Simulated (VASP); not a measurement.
# BaHf2O3 (P6mm) in VASP: notebook

Aim: see how the results for BaHf2O3 move with the level of theory and the settings. Levels: PBE, optB88-vdW, PBE+D2+U. Tasks: relaxation of cell and atoms, single point.

Program: VASP 6.6.1. These are calculated values, not measurements. Logs are shortened: lines on timing, memory, paths and dates and some standing lists are left out, and cuts for length are marked.

### Step 1. The crystal as given

The structure is hexagonal, space group P6mm (No. 183). The conventional cell has a = 5.476 Å, b = 5.476 Å, c = 4.045 Å, α = 90.00°, β = 90.00°, γ = 120.00°. Ba (site symmetry 6mm) is surrounded by 6 O at 2.85 Å. Hf (site symmetry 3m) is surrounded by 6 O at 2.56 to 2.57 Å. O (site symmetry 2mm) is surrounded by 4 Hf at 2.56 to 2.57 Å and 4 O at 2.74 Å and 2 Ba at 2.85 Å.

The cell was built by a generator and needn't be a form met in nature.

### Step 2. Relaxation of cell and atoms, PBE

Input file INCAR:

```
SYSTEM = BaHf2O3
ALGO = Normal
EDIFF = 1E-6
EDIFFG = -0.005
ENCUT = 600
GGA = PE
IBRION = 2
ISIF = 3
ISMEAR = 0
LASPH = .TRUE.
LCHARG = .FALSE.
LREAL = .FALSE.
LWAVE = .FALSE.
NELM = 60
NSW = 60
PREC = Accurate
SIGMA = 0.05
```

Input file KPOINTS:

```
k-points
0
G
  6 6 7
  0 0 0
```

Input file POSCAR:

```
BaHf2O3
1.0
    5.4760776500      0.0000000000      0.0000000000
   -2.7380388300      4.7424223600      0.0000000000
    0.0000000000      0.0000000000      4.0445302500
Ba Hf O
1 2 3
Direct
    0.0000000000      0.0000000000      0.1926302600
    0.6666666700      0.3333333300      0.4961477200
    0.3333333300      0.6666666700      0.4961477200
    0.0000000000      0.5000000000      0.9950230700
    0.5000000000      0.0000000000      0.9950230700
    0.5000000000      0.5000000000      0.9950230700
```

Potentials or basis: VASP PAW PBE potentials, release 64 (Ba_sv, Hf_pv, O).

The run is started by

```console
> cat potpaw_PBE.64/Ba_sv/POTCAR potpaw_PBE.64/Hf_pv/POTCAR potpaw_PBE.64/O/POTCAR > POTCAR
> mpirun -np 1 vasp_std > vasp.out
```

OUTCAR:

```text
SYSTEM = BaHf2O3
   EDIFF = 1E-6
   EDIFFG = -0.005
   ENCUT = 600
   GGA = PE
   IBRION = 2
   ISIF = 3
   ISMEAR = 0
   LASPH = .TRUE.
   LREAL = .FALSE.
   NELM = 60
   NSW = 60
   PREC = Accurate

 ion  position               nearest neighbor table
   1  0.000  0.000  0.193-   6 2.85   6 2.85   5 2.85   5 2.85   4 2.85   4 2.85   2 3.39   3 3.39
                             2 3.39   3 3.39   3 3.39   2 3.39   3 4.23   2 4.23   3 4.23   2 4.23
   2  0.667  0.333  0.496-   4 2.56   5 2.56   6 2.56   4 2.57   5 2.57   6 2.57   3 3.16   3 3.16
                             3 3.16   1 3.39   1 3.39   1 3.39   1 4.23   1 4.23   1 4.23
   3  0.333  0.667  0.496-   4 2.56   5 2.56   6 2.56   4 2.57   5 2.57   6 2.57   2 3.16   2 3.16
                             2 3.16   1 3.39   1 3.39   1 3.39   1 4.23   1 4.23   1 4.23
   4  0.000  0.500  0.995-   2 2.56   3 2.56   2 2.57   3 2.57   1 2.85   1 2.85
   5  0.500  0.000  0.995-   2 2.56   3 2.56   2 2.57   3 2.57   1 2.85   1 2.85
   6  0.500  0.500  0.995-   2 2.56   3 2.56   2 2.57   3 2.57   1 2.85   1 2.85

  LATTYP: Found a hexagonal cell.
 ALAT       =     5.4760776500
 C/A-ratio  =     0.7385816105

  Lattice vectors:

 A1 = (   5.4760776500,   0.0000000000,   0.0000000000)
 A2 = (  -2.7380388300,   4.7424223600,   0.0000000000)
 A3 = (   0.0000000000,   0.0000000000,   4.0445302500)

Analysis of symmetry for initial positions (statically):
=====================================================================
 Subroutine PRICEL returns:
 Original cell was already a primitive cell.

 Routine SETGRP: Setting up the symmetry group for a
 hexagonal supercell.

 Subroutine GETGRP returns: Found 12 space group operations
 (whereof 12 operations were pure point group operations)
 out of a pool of 24 trial point group operations.

The static configuration has the point symmetry C_6v.

Analysis of symmetry for dynamics (positions and initial velocities):
=====================================================================
 Subroutine PRICEL returns:
 Original cell was already a primitive cell.

 Routine SETGRP: Setting up the symmetry group for a
 hexagonal supercell.

 Subroutine GETGRP returns: Found 12 space group operations
 (whereof 12 operations were pure point group operations)
 out of a pool of 24 trial point group operations.

The dynamic configuration has the point symmetry C_6v.

 Subroutine INISYM returns: Found 12 space group operations
 (whereof 12 operations are pure point group operations),
 and found     1 'primitive' translations

----------------------------------------------------------------------------------------

                                     Primitive cell

  volume of cell :     105.0359

  direct lattice vectors                    reciprocal lattice vectors
     5.476077650  0.000000000  0.000000000     0.182612458  0.105431352  0.000000000
    -2.738038830  4.742422360  0.000000000     0.000000000  0.210862704  0.000000000
     0.000000000  0.000000000  4.044530250     0.000000000  0.000000000  0.247247502

  length of vectors
     5.476077650  5.476077654  4.044530250     0.210862704  0.210862704  0.247247502

  position of ions in fractional coordinates (direct lattice)
     0.000000000  0.000000000  0.192630260
     0.666666670  0.333333330  0.496147720
     0.333333330  0.666666670  0.496147720
     0.000000000  0.500000000  0.995023070
     0.500000000  0.000000000  0.995023070
     0.500000000  0.500000000  0.995023070

  ion indices of the primitive-cell ions
   primitive index   ion index
                 1           1
                 2           2
                 3           3
                 4           4
                 5           5
                 6           6

----------------------------------------------------------------------------------------

 KPOINTS: k-points

Automatic generation of k-mesh.
 Grid dimensions read from file:
 generate k-points for:    6    6    7

 Generating k-lattice:

  Cartesian coordinates                     Fractional coordinates (reciprocal lattice)
     0.030435410  0.017571892  0.000000000     0.166666667  0.000000000  0.000000000
     0.000000000  0.035143784  0.000000000     0.000000000  0.166666667  0.000000000
     0.000000000  0.000000000  0.035321072     0.000000000  0.000000000  0.142857143

  Length of vectors
     0.035143784  0.035143784  0.035321072

  Shift w.r.t. Gamma in fractional coordinates (k-lattice)
     0.000000000  0.000000000  0.000000000

 Subroutine IBZKPT returns following result:
 ===========================================

 Found     28 irreducible k-points:

 Following reciprocal coordinates:
            Coordinates               Weight
  0.000000  0.000000  0.000000      1.000000
  0.166667  0.000000  0.000000      6.000000
  0.333333  0.000000  0.000000      6.000000
  0.500000  0.000000  0.000000      3.000000
  0.166667  0.166667  0.000000      6.000000
[... 32 lines left out ...]
   TEBEG  =    0.0;   TEEND  =   0.0 temperature during run
   PSTRESS=    0.0 pullay stress
   NELECT =      48.0000    total number of electrons
   NUPDOWN=      -1.0000    fix difference up-down
   EMIN   =  10.00;   EMAX   =-10.00  energy-range for DOS
   EFERMI =   0.00;   METHOD = LEGACY
   ISMEAR =     0;   SIGMA  =   0.05  broadening in eV -4-tet -1-fermi 0-gaus
   EFERMI_NEDOS =   21; number of points for ismear=-14 and -15
   IALGO  =     38    algorithm
   IMIX   =      4    mixing-type and parameters
     AMIX     =   0.40;   BMIX     =  1.00
     AMIX_MAG =   1.60;   BMIX_MAG =  1.00
  volume/ion in A,a.u.               =      17.51       118.14
  Fermi-wavevector in a.u.,A,eV,Ry     =   1.260983  2.382913 21.634330  1.590078
  Thomas-Fermi vector in A             =   2.394465
   LORBIT       =      0    0 simple, 1 ext, 2 COOP (PROOUT), +10 PAW based schemes
   GGA     = PE    functional components
   LHFCALC =     F    Hartree Fock is set to
   AEXX    =    0.0000 exact exchange contribution
   IVDW    =     0    specifies the selected vdW correction
   LEPSILON=     F    determine dielectric tensor
   LRPA    =     F    only Hartree local field effects (RPA)
 conjugate gradient relaxation of ions
 non-spin polarized calculation
 Gauss-broadening in eV      SIGMA  =   0.05
  energy-cutoff  :      600.00
  volume of cell :      105.04
 maximum number of plane-waves:      3525
 NGX is ok and might be reduce to    48
   NGX = 21   NGY = 21   NGZ = 17

--------------------------------------- Ionic step        1  -------------------------------------------

 number of electron      47.9999995 magnetization

 Free energy of the ion-electron system (eV)
  ---------------------------------------------------
  ext. energy  EPLUGINS =         0.00000000
  ---------------------------------------------------
  free energy    TOTEN  =       -44.98075738 eV

  energy without entropy =      -44.96511070  energy(sigma->0) =      -44.97293404

------------------------ aborting loop because EDIFF is reached ----------------------------------------

  FORCE on cell =-STRESS in cart. coord.  units (eV):
  Direction    XX          YY          ZZ          XY          YZ          ZX
  --------------------------------------------------------------------------------------
  -------------------------------------------------------------------------------------
  Total        1.2867922      1.2867922    -30.4166974     -0.0000000     -0.0000000      0.0000000
  in kB       19.6282276     19.6282276   -463.9644707     -0.0000000     -0.0000000      0.0000000
  external PRESSURE =    -141.5693385 kB  Pullay stress =       0.0000000 kB
[... 101 lines left out ...]
  FREE ENERGIE OF THE ION-ELECTRON SYSTEM (eV)
  ---------------------------------------------------
  free  energy   TOTEN  =       -49.3792523851 eV

  energy  without entropy=      -49.3730903536  energy(sigma->0) =      -49.37617137

[... ionic steps 4 to 16 ...]

--------------------------------------- Ionic step       17  -------------------------------------------

 number of electron      48.0000009 magnetization

------------------------ aborting loop because EDIFF is reached ----------------------------------------

  FORCE on cell =-STRESS in cart. coord.  units (eV):
  Direction    XX          YY          ZZ          XY          YZ          ZX
  --------------------------------------------------------------------------------------
  -------------------------------------------------------------------------------------
  Total        0.0177580      0.0177580      0.0460963     -0.0000000      0.0000000      0.0000000
  in kB        0.3301849      0.3301849      0.8570967     -0.0000000      0.0000000      0.0000000
  external PRESSURE =       0.5058222 kB  Pullay stress =       0.0000000 kB
[... 65 lines left out ...]
  energy  without entropy=      -50.2865662607  energy(sigma->0) =      -50.28866995

--------------------------------------- Ionic step       19  -------------------------------------------

 number of electron      48.0000009 magnetization

 Free energy of the ion-electron system (eV)
  ---------------------------------------------------
  ext. energy  EPLUGINS =         0.00000000
  ---------------------------------------------------
  free energy    TOTEN  =       -50.29078250 eV

  energy without entropy =      -50.28658486  energy(sigma->0) =      -50.28868368

 E-fermi :   6.8521     XC(G=0): -11.5832

 val. band max:        6.8335406829   @ k =   0.3333   0.0000   0.0000
 cond. band min:       6.8590591742   @ k =   0.3333   0.3333   0.1429
 fundamental gap:      0.0255184913
 Fermi energy:         6.8520631475

 k-point     1 :       0.0000    0.0000    0.0000
  band No.  band energies     occupation
      1     -25.7862      2.00000
      2     -25.7862      2.00000
      3     -25.4502      2.00000
      4     -25.4502      2.00000
      5     -25.4017      2.00000
      6     -25.3173      2.00000
[... 733 lines left out ...]
     27       9.0156      0.00000
     28       9.5635      0.00000

 [... further k-points ...]
[... 5 lines left out ...]
  --------------------------------------------------------------------------------------
  -------------------------------------------------------------------------------------
  Total       -0.0177515     -0.0177515      0.0107700      0.0000000      0.0000000      0.0000000
  in kB       -0.3299184     -0.3299184      0.2001640      0.0000000      0.0000000      0.0000000
  external PRESSURE =      -0.1532243 kB  Pullay stress =       0.0000000 kB
[... 21 lines left out ...]
  FREE ENERGIE OF THE ION-ELECTRON SYSTEM (eV)
  ---------------------------------------------------
  free  energy   TOTEN  =       -50.2907825002 eV

  energy  without entropy=      -50.2865848624  energy(sigma->0) =      -50.28868368

 reached required accuracy - stopping structural energy minimisation
```

Wall time 17 min (1 thread of Intel Xeon Platinum 8488C (Sapphire Rapids), shared host); peak memory 0.34 GiB.

Results:

```yaml
Free_energy: -50.2908 eV
Relaxed_volume: 14.37 Å³/atom
Relaxed_cell: a = 5.582 Å, b = 5.582 Å, c = 3.194 Å, α = 90.00°, β = 90.00°, γ = 120.00°
Space_group_after_relaxing_to_0.05_Å: P6/mmm (No. 191)
Energy_gained_by_relaxing: 885.0 meV/atom
Ionic_steps: 19
Pressure_after_relaxing: 0.0 GPa
Band_gap_on_the_k_mesh: none (metal or under the smearing width)
```

The path:
```tsv
step	energy change (eV)	largest force (eV/Å)	pressure (GPa)	volume (Å³)
1	0.0000	2.4403	-14.16	105.04
2	-4.2924	2.7913	12.69	81.00
3	-4.3985	2.8734	7.11	83.31
4	-4.8546	1.8594	-2.80	88.33
5	-4.8647	1.6753	-4.12	89.17
6	-5.2028	0.7108	-0.94	86.94
7	-5.2692	0.3701	1.31	85.64
8	-5.3037	0.0707	-1.60	87.09
9	-5.3069	0.0889	-0.99	86.76
10	-5.3082	0.0343	0.89	85.70
11	-5.3097	0.0414	0.11	86.14
12	-5.3100	0.0230	-0.01	86.20
13	-5.3100	0.0181	-0.03	86.21
14	-5.3100	0.0100	0.03	86.18
15	-5.3100	0.0083	0.03	86.17
16	-5.3100	0.0050	0.08	86.16
17	-5.3100	0.0078	0.05	86.17
18	-5.3100	0.0082	0.05	86.17
19	-5.3100	0.0006	-0.02	86.21
```

Final structure:
```cif
data_structure
_symmetry_space_group_name_H-M 'P 1'
_symmetry_Int_Tables_number 1
_cell_length_a 5.5825
_cell_length_b 5.5825
_cell_length_c 3.1942
_cell_angle_alpha 90.000
_cell_angle_beta 90.000
_cell_angle_gamma 120.000
_cell_volume 86.21
loop_
_atom_site_label
_atom_site_type_symbol
_atom_site_fract_x
_atom_site_fract_y
_atom_site_fract_z
_atom_site_occupancy
Ba1 Ba 0.00000 0.00000 0.02835 1
Hf1 Hf 0.66667 0.33333 0.52833 1
Hf2 Hf 0.33333 0.66667 0.52833 1
O1 O 0.00000 0.50000 0.02833 1
O2 O 0.50000 0.00000 0.02833 1
O3 O 0.50000 0.50000 0.02833 1
```

Levels at points of the mesh, in eV from the Fermi level:
| k point | band 22 | band 23 | band 24 | band 25 | band 26 | band 27 |
| --- | --- | --- | --- | --- | --- | --- |
| (0.00, 0.00, 0.00) | -4.67 | -3.28 | 0.39 | 0.46 | 0.46 | 1.76 |
| (0.50, 0.00, 0.00) | -4.97 | -1.43 | -0.91 | -0.18 | 0.86 | 1.99 |

Caveat: the volume moved by over 15 % at a fixed basis, so the end points are rough.

### Step 3. Single point, optB88-vdW (cell strained at random at fixed volume)

Input file run.py:

```python
from ase import Atoms
from ase.calculators.vasp import Vasp
from ase.dft.bandgap import bandgap

atoms = Atoms(
    ['Ba', 'Hf', 'Hf', 'O', 'O', 'O'],
    cell=[[5.293514, 0.002603, 0.048818], [-2.644503, 4.755744, 0.019969], [0.036056, 0.037847, 4.171842]],
    scaled_positions=[[0.0, 0.0, 0.19263026], [0.66666667, 0.33333333, 0.49614772], [0.33333333, 0.66666667, 0.49614772], [0.0, 0.5, 0.99502307], [0.5, 0.0, 0.99502307], [0.5, 0.5, 0.99502307]],
    pbc=True,
)
calc = Vasp(
    directory='calc',
    xc='optb88-vdw',
    pp='PBE',
    setups='recommended',
    prec='Accurate',
    encut=520,
    ediff=1e-07,
    ismear=-1,
    sigma=0.05,
    lreal=False,
    lasph=True,
    nelm=60,
    algo='Normal',
    isif=2,
    lwave=False,
    lcharg=False,
    kpts=[6, 6, 7],
    gamma=True,
    nbands=33,
)
atoms.calc = calc

print('energy (eV):', atoms.get_potential_energy())
print('free energy (eV):', atoms.get_potential_energy(force_consistent=True))
print('forces (eV/A):')
print(atoms.get_forces())
print('stress (eV/A^3, Voigt):', atoms.get_stress())
print('Fermi level (eV):', calc.get_fermi_level())
gap, top, bottom = bandgap(calc)
print('band gap (eV):', gap, 'from (spin, k, band)', top, 'to', bottom)
```

Potentials or basis: VASP PAW PBE potentials, release 64 (Ba_sv, Hf_pv, O).

The run is started by

```console
> python run.py
```

Wall time 10 min (1 thread of Intel Xeon Platinum 8488C (Sapphire Rapids), shared host); peak memory 0.79 GiB.

The run converged. Its results:

```
Free energy            : -32.6771 eV
Pressure               : -14.2 GPa
Largest force          : 2.574 eV/Å
Band gap on the k mesh : none (metal or under the smearing width)
```

Forces on the atoms (eV/Å):
```
Ba   0.062  0.073 -2.573
Hf  -0.037  0.316  1.102
Hf  -0.020 -0.380  1.118
O   -0.012 -0.002  0.150
O    0.010 -0.005  0.053
O   -0.004 -0.002  0.150
```

Stress tensor (GPa, compression positive):
```
  5.29  -0.02   0.39
 -0.02   2.61   0.47
  0.39   0.47 -50.61
```

Levels at points of the mesh, in eV from the Fermi level:
```csv
k point,band 22,band 23,band 24,band 25,band 26,band 27
"(0.00, 0.00, 0.00)",-0.69,-0.41,0.57,0.75,0.85,0.96
"(0.50, 0.00, 0.00)",-1.54,-0.85,-0.74,0.17,0.29,2.38
"(0.00, 0.50, 0.00)",-1.60,-0.86,-0.46,0.07,0.28,2.30
"(0.50, 0.50, 0.00)",-1.54,-0.85,-0.75,0.17,0.29,2.38
```

Caveat: the PAW data sets were made with another functional, which shifts forces and pressure a little. The run has no spin-orbit coupling, so splittings on Ba, Hf are missing.

### Step 4. Single point, PBE+D2+U (volume scaled by 0.8)

Input file INCAR:

```
PREC = Single
ENCUT = 520
EDIFF = 1E-7
ISMEAR = 0
SIGMA = 0.01
LREAL = F
LASPH = T
NELM = 80
ALGO = Fast
ISIF = 2
LWAVE = F
LCHARG = T
LMAXMIX = 4
LDAU = T
LDAUTYPE = 2
LDAUL = -1 2 -1
LDAUU = 0 7 0
LDAUJ = 0 0 0
LDAUPRINT = 1
GGA = PE
IVDW = 1
LELF = T
LVHAR = T
NBANDS = 33
```

Input file KPOINTS:

```
regular mesh
0
Gamma
  6 6 7
```

Input file POSCAR:

```
BaHf2O3
1.0
    5.0835401744      0.0000000000      0.0000000000
   -2.5417700919      4.4024749341      0.0000000000
    0.0000000000      0.0000000000      3.7546092891
Ba Hf O
1 2 3
Cartesian
    0.0000000000      0.0000000000      0.7232513636
    2.5417701111      1.4674916300      1.8628408383
   -0.0000000286      2.9349833041      1.8628408383
   -1.2708850460      2.2012374670      3.7359228615
    2.5417700872      0.0000000000      3.7359228615
    1.2708850413      2.2012374670      3.7359228615
```

The run is started by

```console
> cat potpaw_PBE.64/Ba_sv/POTCAR potpaw_PBE.64/Hf_pv/POTCAR potpaw_PBE.64/O/POTCAR > POTCAR
> mpirun -np 1 vasp_std > vasp.out
```

Run time: 75 s. Hardware: 1 thread of Intel Xeon Platinum 8488C (Sapphire Rapids), shared host; peak memory 0.17 GiB.

These settings aren't checked as converged (typed here: PREC = Single; ISMEAR = 0; SIGMA = 0.01): the numbers below hold their error.

What came out:

* Free energy: -43.7919 eV
* Pressure: 10.6 GPa
* Largest force: 4.978 eV/Å
* Band gap on the k mesh: none (metal or under the smearing width)
* Dispersion energy per atom: -1.165 eV

Caveat: atom-pairwise D2, TS and ULG terms overbind metals; U without spin polarisation on a metal has little footing; pairwise dispersion overbinds metals, which lowers pressure and volume.

### Step 5. For comparison

An earlier run on the cell as given: functional PBE; potentials or basis VASP PAW PBE potentials, release 64 (Ba_sv, Hf_pv, O); cutoff 520 eV; k mesh 6 × 6 × 7; occupations fermi-dirac, width 0.05 eV; no spin polarisation.

* Pressure: -14.0 GPa
* Largest force: 2.418 eV/Å
* Band gap on the k mesh: none (metal or under the smearing width)

### Step 6. The runs side by side

```tsv
task	level	cell	cutoff (eV)	smearing	gap on the mesh (eV)	pressure (GPa)	largest force (eV/Å)
relaxation of cell and atoms	PBE	relaxed	600	gaussian 0.05 eV	none	0.0	-
single point	optB88-vdW	cell strained at random at fixed volume	520	fermi-dirac 0.05 eV	none	-14.2	2.57
single point	PBE	as given	520	fermi-dirac 0.05 eV	none	-14.0	2.42
```

Alike in all rows: potentials or basis VASP PAW PBE potentials, release 64 (Ba_sv, Hf_pv, O); no spin polarisation; k mesh 6 × 6 × 7.

Caveats: the volume moved by over 15 % at a fixed basis, so the end points are rough (some runs); the PAW data sets were made with another functional, which shifts forces and pressure a little (some runs); forces of over 1 eV/Å show positions far from the minimum, so gaps and moduli don't describe the material at rest (some runs).

Absolute energies hang on the potentials; compare differences alone.
